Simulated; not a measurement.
**KSmF4: computed properties**

Computed with DFT PBE, scalar-relativistic, plane waves, PAW, and for the lanthanide a 4f-in-core norm-conserving potential.

Plane waves to 690 eV, a k mesh through Γ of 8×8×4 on the computed 6-atom cell and Gaussian smearing (0.02 eV); no spin polarisation.

The structure is relaxed at this level of theory with its symmetry kept, and needn't be the ground state of this composition.

Space group P4/mmm (No. 123), tetragonal, a = 3.452 Å, c = 7.430 Å. Around K lie 2 F at 2.63 Å, 8 F at 2.87 Å and 4 K at 3.45 Å; Sm is surrounded by 2 F at 2.20 Å and 8 F at 2.67 Å; F on its first site is surrounded by 1 Sm at 2.20 Å, 4 F at 2.68 Å and 4 K at 2.87 Å; around F on its second site lie 1 F at 2.17 Å, 1 K at 2.63 Å, 4 Sm at 2.67 Å and 4 F at 2.68 Å.

| Property | Result |
| --- | --- |
| Volume per atom | 99.6 bohr³ |
| Kohn–Sham band gap | 2.15 eV |

Spin-orbit coupling is left out, which matters for the bands of heavy elements.

The cell was found from a structure generator's guess, not taken from experiment. Kohn–Sham gaps at this level usually fall short of measured ones.

The lanthanide is trivalent by construction, without f bands, f moments or other valences.

Wall times with 6 atoms in the input, where recorded: PBE single point, 56 s; PBE cell relaxation, 66 s. They ran on one thread of Arm Neoverse V1. Launch command: `dft run input.yaml --threads 1 --pin off --max-ram 2560MiB --backend cpu --events-out ev --progress --plain --runs-dir out`. Each time covers all that its run computed. The hosts were shared with other jobs. The program was a development build.
